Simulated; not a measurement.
BaGe3 in the AuCu3-type structure

Method: PBE, scalar-relativistic; no spin polarisation; PAW, 420 eV, Γ-centred 8×8×8 mesh, 0.05 eV Gaussian smearing. The datasets are the program's generated set soft_2.

```
Ba Ge
1.0
     4.63454    0.00000    0.00000
     0.00000    4.63454    0.00000
     0.00000    0.00000    4.63454
Ba Ge
1 3
Direct
  0.00000 0.00000 0.00000
  0.00000 0.50000 0.50000
  0.50000 0.50000 0.00000
  0.50000 0.00000 0.50000
```

The cell came from substitution into a structure type; whether the compound takes it is for experiment to say.

The cell above was scaled in volume, its shape and atoms being fixed by the lattice's symmetry. Energies are counted from the cell above.

Cell and atoms are those of this level's equilibrium.

```csv
V (Å³/atom),ΔE (meV/atom),P from the stress (GPa)
23.517,12.10,2.99
23.891,6.20,2.08
24.389,1.48,0.98
24.886,0.00,0.00
25.384,1.42,-0.88
25.882,5.42,-1.66
26.628,15.62,-2.68
27.375,30.16,-3.54
```

Problem. Do the energies and the pressures agree? Compare −ΔE/ΔV between neighbouring points (1 meV/Å³ = 0.1602 GPa) with the mean of their pressures.

Solution. 
```
interval (Å³/atom)  −ΔE/ΔV (GPa)  mean P (GPa)
    23.52 to 23.89           2.5           2.5
    23.89 to 24.39           1.5           1.5
    24.39 to 24.89           0.5           0.5
    24.89 to 25.38          -0.5          -0.4
    25.38 to 25.88          -1.3          -1.3
    25.88 to 26.63          -2.2          -2.2
    26.63 to 27.37          -3.1          -3.1
```
They differ by 0.02 GPa at most.

Problem. What do the two routes give for V0, B0 and B0′?

Solution. A third-order Birch–Murnaghan fit of the energies: V0 = 24.88 Å³/atom, B0 = 47 GPa, B0′ = 4.8. A polynomial of P in ln V, with B = −dP/d ln V at P = 0: V0 = 24.89 Å³/atom, B0 = 46 GPa, B0′ = 4.6.

B0·V0 = 46.5 GPa × 24.88 Å³ = 7.22 eV/atom sets the scale: near the minimum ΔE ≈ ½ B0 V0 x², with x = V/V0 − 1, and a pressure of 0.5 GPa squeezes the volume by about 1 %. At the ends of the curve: x = −5.5 % predicts 10.8 meV/atom and the run gives 12.1; x = +10.0 % predicts 36.3 meV/atom and the run gives 30.2. The curve is steeper than the parabola on the compressed side and flatter on the expanded side: the bulk modulus rises with pressure.

Scalar-relativistic only: spin–orbit splittings of the heavy atoms' levels are missing. The run is a metal.

Timing: 8 of the runs behind this (PBE single point; inputs of 4 atoms) needed 2.4 to 16 s of wall time each (median 2.8 s), on 2 threads of Arm Neoverse V2. Launch command: `dft run input.yaml --threads 2 --pin off --max-ram 2662MiB --backend cpu --events-out ev --progress --plain --runs-dir out`. The hosts were shared, so the times are rough. The program was a development build.
